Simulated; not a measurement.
Computed with DFT PBE, scalar-relativistic, plane waves, PAW. Settings: cutoff 420 eV, Γ-centred meshes spaced at most about 0.3 Å⁻¹, and about 0.25 Å⁻¹ or finer for metals (2π included), Gaussian smearing. No spin polarisation.

Temperature and zero-point effects are left out.

Compare these two cells of TiGa₄Se, each relaxed at this level.

A.

```
CELL_PARAMETERS angstrom
3.98858 0.00000 0.00000
0.00000 3.98858 0.00000
0.00000 0.00000 7.67229
ATOMIC_POSITIONS crystal
Ti 0.00000 0.00000 0.00000
Ga 0.50000 0.00000 0.77367
Ga 0.00000 0.50000 0.22633
Ga 0.50000 0.00000 0.22633
Ga 0.00000 0.50000 0.77367
Se 0.50000 0.50000 0.50000
```

B.

```
CELL_PARAMETERS angstrom
0.00000 3.76001 3.76001
3.76001 0.00000 3.76001
3.76001 3.76001 0.00000
ATOMIC_POSITIONS crystal
Ti 0.75000 0.75000 0.75000
Ga 0.37616 0.37616 0.37616
Ga 0.87153 0.37616 0.37616
Ga 0.37616 0.37616 0.87153
Ga 0.37616 0.87153 0.37616
Se 0.00000 0.00000 0.00000
```

Problem. Which form is favoured at zero pressure, and by what margin per atom?

Solution. A is lower, by 142 meV/atom. A has space group P4/mmm (No. 123), 20.3 Å³/atom and no gap on its mesh; B has space group F-43m (No. 216), 17.7 Å³/atom and no gap. Counting Ga or Ti atoms around Se (for each partner element, those within 1.25 times its shortest distance or 1.15 times the sum of covalent radii, where it is the nearest in units of that sum or under 1.3; the shortest distance is added where it exceeds 1.18 times the sum of covalent radii), A has Se 8 from 2.9 Å and B has Se 16. The lower one is the more open, so pressure narrows the difference. Both come from invented guesses.

Cells relaxed within their symmetry can be saddle points.
